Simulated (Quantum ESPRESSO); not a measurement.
A run of Quantum ESPRESSO 7.5:

pw.in

```
&CONTROL
  calculation = 'scf'
  prefix = 'pwscf'
  outdir = './tmp'
  pseudo_dir = './pseudo'
  tprnfor = .true.
  tstress = .true.
  disk_io = 'low'
/
&SYSTEM
  ibrav = 0
  nat = 2
  ntyp = 2
  ecutwfc = 45
  ecutrho = 360
  nbnd = 20
  occupations = 'smearing'
  smearing = 'mv'
  degauss = 0.01469973
/
&ELECTRONS
  conv_thr = 4d-10
  electron_maxstep = 120
  mixing_beta = 0.5
/
ATOMIC_SPECIES
Ti    47.8670 ti_pbe_v1.4.uspp.F.UPF
Mo    95.9500 mo_pbe_v1.uspp.F.UPF
CELL_PARAMETERS angstrom
   3.1649100000    0.0000000000    0.0000000000
   0.0000000000    3.1649100000    0.0000000000
   0.0000000000    0.0000000000    3.1649100000
ATOMIC_POSITIONS crystal
Ti     0.5000000000    0.5000000000    0.5000000000
Mo     0.0000000000    0.0000000000    0.0000000000
K_POINTS automatic
7 7 7 0 0 0
```

scf2.in

```
&CONTROL
  calculation = 'scf'
  prefix = 'pwscf'
  outdir = './tmp'
  pseudo_dir = './pseudo'
  tprnfor = .true.
  tstress = .true.
  disk_io = 'low'
/
&SYSTEM
  ibrav = 0
  nat = 2
  ntyp = 2
  ecutwfc = 45
  ecutrho = 360
  nbnd = 20
  occupations = 'smearing'
  smearing = 'mv'
  degauss = 0.01469973
/
&ELECTRONS
  conv_thr = 1d-13
  electron_maxstep = 120
  mixing_beta = 0.5
  startingpot = 'file'
  startingwfc = 'file'
/
ATOMIC_SPECIES
Ti    47.8670 ti_pbe_v1.4.uspp.F.UPF
Mo    95.9500 mo_pbe_v1.uspp.F.UPF
CELL_PARAMETERS angstrom
   3.1649100000    0.0000000000    0.0000000000
   0.0000000000    3.1649100000    0.0000000000
   0.0000000000    0.0000000000    3.1649100000
ATOMIC_POSITIONS crystal
Ti     0.5000000000    0.5000000000    0.5000000000
Mo     0.0000000000    0.0000000000    0.0000000000
K_POINTS automatic
7 7 7 0 0 0
```

ph.in

```
phonons of TiMo
&INPUTPH
  prefix = 'pwscf'
  outdir = './tmp'
  tr2_ph = 1d-18
  fildyn = 'dyn'
  niter_ph = 90
  alpha_mix(1) = 0.4
/
0.0000000000 0.0000000000 0.0000000000
```

File dynmat.in:

```
&INPUT
  fildyn = 'dyn'
  asr = 'crystal'
  filout = 'dynmat.disp'
  fileig = 'dynmat.eig'
/
```

Potentials or basis: GBRV 1.5 PBE.

Command:

```bash
$ OMP_NUM_THREADS=1 pw.x -in pw.in > pw.out
$ OMP_NUM_THREADS=1 pw.x -in scf2.in > scf2.out
$ OMP_NUM_THREADS=1 ph.x -in ph.in > ph.out
$ OMP_NUM_THREADS=1 dynmat.x -in dynmat.in > dynmat.out
```

Hardware: 1 thread of Arm Neoverse V1 (shared host).

**Question.** How long does it take, and how much memory?

**Answer.** Run time: 2.1 min on 1 thread of Arm Neoverse V1 (shared host), peak memory 0.12 GiB. Counts: scf iterations 19, k pools 1, bands 20, k points 20, g dense 24837.
